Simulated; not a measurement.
Li started on a Ca site and a Ca vacancy, 6.36 Å apart on the ideal sites in cubic perovskite CsCaF3, 39 atoms, charge 0

The calculation used DFT, PBEsol, PAW, plane waves.

Command:

```sh
dft run in.yaml --threads 8 --pin off --max-ram 118750MiB --runs-dir r --events-out ev --progress --plain --backend cuda --devices 0,
```

The input less its lattice and atoms (starting moments on atoms near the defect: 1 μB in all):

```yaml
crystal:
  symmetry: { detect: false }
kpoints:
  mp_grid: { grid: [1, 1, 1], shift: [0.25, 0.25, 0.25] }
hamiltonian:
  xc: pbesol
magnetization:
  spin_polarized: true
scf:
  occupations: { method: fermi_dirac, width: 0.01 }
relax:
  f_tol: 0.03
  max_steps: 80
  escape_saddle: false
  adjacent_minimum: "off"
output:
  forces: true
  eigenvalues: true
  populations: true
```

Start:

```
Cs Li Ca F
1.0
     8.98883    0.00000    0.00000
     0.00000    8.98883    0.00000
     0.00000    0.00000    8.98883
Cs Li Ca F
8 1 6 24
Cartesian
  0.0096 8.9884 0.0170
  0.0390 8.9813 4.5132
  8.9714 4.5208 0.0480
  8.9853 4.5057 4.5136
  4.4845 8.9613 8.9499
  4.5089 0.0049 4.5144
  4.4739 4.4895 8.9687
  4.5162 4.4729 4.5218
  2.2387 2.2579 2.2590
  2.2565 2.2430 6.7202
  2.2537 6.7692 2.2639
  6.7552 2.2165 2.2324
  6.7661 2.2081 6.7712
  6.7298 6.7590 2.2696
  6.7230 6.7513 6.7312
  2.2596 2.2546 8.9634
  2.2371 2.2558 4.5026
  2.2242 6.7257 0.0206
  2.2740 6.7433 4.4648
  6.7255 2.2101 0.0304
  6.7057 2.2535 4.4811
  6.7611 6.7777 0.0067
  6.7392 6.7247 4.4744
  8.9841 2.2402 2.2340
  8.9796 2.2611 6.7365
  0.0092 6.7405 2.2579
  8.9844 6.7481 6.7341
  4.4992 2.2756 2.2554
  4.4778 2.2143 6.7298
  4.4806 6.7307 2.2630
  4.4975 6.7465 6.7424
  2.2319 0.0292 2.2662
  2.2308 0.0073 6.7309
  2.2370 4.4890 2.2659
  2.2848 4.5040 6.7543
  6.7447 8.9833 2.2561
  6.7336 0.0172 6.7537
  6.7181 4.4905 2.2455
  6.7701 4.5362 6.7416
```

Steps:

```csv
step,energy less the first (eV),largest force component (eV/Å)
start,0.000,0.463
1,-0.238,0.231
2,-0.304,0.071
3,-0.308,0.028
```

A structure on the way, about -0.24 eV from the start:

```
Cs Li Ca F
1.0
     8.98883    0.00000    0.00000
     0.00000    8.98883    0.00000
     0.00000    0.00000    8.98883
Cs Li Ca F
8 1 6 24
Direct
  0.01934 0.99466 0.99725
  0.02016 0.99628 0.50429
  0.01776 0.50553 0.99666
  0.01558 0.50374 0.50449
  0.48111 0.99590 0.99627
  0.48085 0.99693 0.50308
  0.48139 0.50389 0.99870
  0.48392 0.50331 0.50110
  0.24848 0.24989 0.25235
  0.25052 0.25036 0.74930
  0.25087 0.75119 0.25240
  0.75058 0.24855 0.24886
  0.75174 0.24714 0.75149
  0.74962 0.75148 0.25187
  0.74999 0.74973 0.75001
  0.25037 0.25345 0.00056
  0.24860 0.24920 0.49989
  0.25029 0.74719 0.00832
  0.24968 0.74992 0.49471
  0.74838 0.24860 0.00071
  0.74796 0.24943 0.49994
  0.75166 0.75201 0.00046
  0.75038 0.75080 0.49969
  0.00138 0.25022 0.24890
  0.99911 0.25054 0.74992
  0.00099 0.74978 0.25126
  0.99440 0.75015 0.74776
  0.49708 0.25059 0.25010
  0.49918 0.24921 0.75000
  0.49952 0.75040 0.24997
  0.50765 0.75139 0.75280
  0.24984 0.00301 0.25278
  0.24957 0.00655 0.74934
  0.24835 0.49684 0.24873
  0.25145 0.49513 0.75288
  0.74968 0.99976 0.25189
  0.75012 0.00075 0.74929
  0.75045 0.50067 0.24754
  0.75012 0.50180 0.75218
```

End:

```xyz
39
Lattice="8.9888 0.0000 0.0000 0.0000 8.9888 0.0000 0.0000 0.0000 8.9888" Properties=species:S:1:pos:R:3 pbc="T T T"
Cs    0.1216    8.9399    8.9421
Cs    0.1192    8.9434    4.5441
Cs    0.1204    4.5433    8.9463
Cs    0.0989    4.5241    4.5259
Cs    4.3925    8.9607    8.9633
Cs    4.3765    8.9459    4.5465
Cs    4.3728    4.5435    8.9486
Cs    4.3764    4.5445    4.5480
Li    2.2455    2.2486    2.2532
Ca    2.2463    2.2495    6.7432
Ca    2.2476    6.7442    2.2539
Ca    6.7408    2.2480    2.2496
Ca    6.7412    2.2478    6.7456
Ca    6.7418    6.7439    2.2517
Ca    6.7420    6.7429    6.7454
F     2.2472    2.2594    0.0428
F     2.2442    2.2408    4.4560
F     2.2719    6.7417    0.0989
F     2.2203    6.7364    4.4088
F     6.7366    2.2461    0.0072
F     6.7357    2.2498    4.4929
F     6.7617    6.7480    0.0057
F     6.7277    6.7400    4.4968
F     0.0631    2.2454    2.2484
F     0.0060    2.2401    6.7453
F     0.0077    6.7453    2.2443
F     8.9144    6.7113    6.7132
F     4.4280    2.2519    2.2528
F     4.4863    2.2588    6.7412
F     4.4874    6.7417    2.2591
F     4.5703    6.7702    6.7828
F     2.2468    0.0437    2.2615
F     2.2745    0.0946    6.7484
F     2.2452    4.4545    2.2428
F     2.2211    4.4048    6.7486
F     6.7415    0.0060    2.2622
F     6.7544    0.0032    6.7359
F     6.7417    4.4911    2.2400
F     6.7287    4.4938    6.7512
```

Self-consistency was reached.

Time: 9.6 s of wall time on one NVIDIA GB300 with 8 processor threads, on a host shared with other runs; peak host memory 1.9 GiB.

Problem. How much energy did the relaxation gain, and which atom moved most?

Solution. 0.31 eV in 3 steps, from a start with small random displacements (the gain also holds any tilting of the ideal host); atom 3 (Cs) moved 0.17 Å, the median atom 0.05 Å (drift of the whole cell removed).

The moment started at 1 μB and ended at 3.0 μB; no other spin state is shown. The one k point has no symmetry partners, which can distort the end along one axis.
